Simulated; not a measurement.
TlF (CsCl type): gap against strain (xy shear, engineering strain (angle))

TlF built on the CsCl prototype, relaxed with r2SCAN, then strained (xy shear, engineering strain (angle); angles, axes as in the cell below) with the atoms relaxed again within the symmetry that is left. It is cubic, Pm-3m (No. 221); a = 3.360 Å in the conventional setting, 18.97 Å³ an atom. Tl is surrounded by 8 F at 2.91 Å; F is surrounded by 8 Tl at 2.91 Å. No spin polarisation and no zero-point or thermal motion; the cell was built from a prototype and may be hypothetical.

```yaml
crystal:
  lattice:
    - [3.36008, 0.00000, 0.00000]
    - [0.00000, 3.36008, 0.00000]
    - [0.00000, 0.00000, 3.36008]
  atoms:
    - { symbol: Tl, position: [0.00000, 0.00000, 0.00000] }
    - { symbol: F, position: [0.50000, 0.50000, 0.50000] }
```

Gaps are the least over each mesh (r2SCAN 8×8×8 when unstrained) and the special points, which keep their unstrained names; stress is the change from the unstrained cell, compression positive.

```tsv
strain (%)	gap, r2SCAN (eV)	edges, r2SCAN	xy stress, r2SCAN (GPa)	energy rise, r2SCAN (meV/atom)
-3.5	1.708	R → X	+0.16	0.3
0.0	1.725	R → X	0.00	0.0
+2.19	1.718	R → X	-0.10	0.1
+5.05	1.690	R → X	-0.23	0.7
```

Spin-orbit coupling is left out; in compounds of Pb, Bi, Tl or Hg it can lower a gap by up to about 1 eV, split its edges or invert the bands.

Cost: 8 timed runs behind this (inputs of 2 atoms) needed 2.7 to 46 s of wall time each (median 8.4 s), on 2 to 4 threads of Arm Neoverse N1 or Intel Xeon at 2.5 GHz (Skylake/Cascade Lake), where recorded. For example: r2SCAN single point (4 runs), 5.2 to 11 s each on 2 to 4 threads; r2SCAN relaxation, 13 s on 2 threads. This isn't a like-for-like benchmark. Some hosts were shared, so the times are rough. The program was a development build.
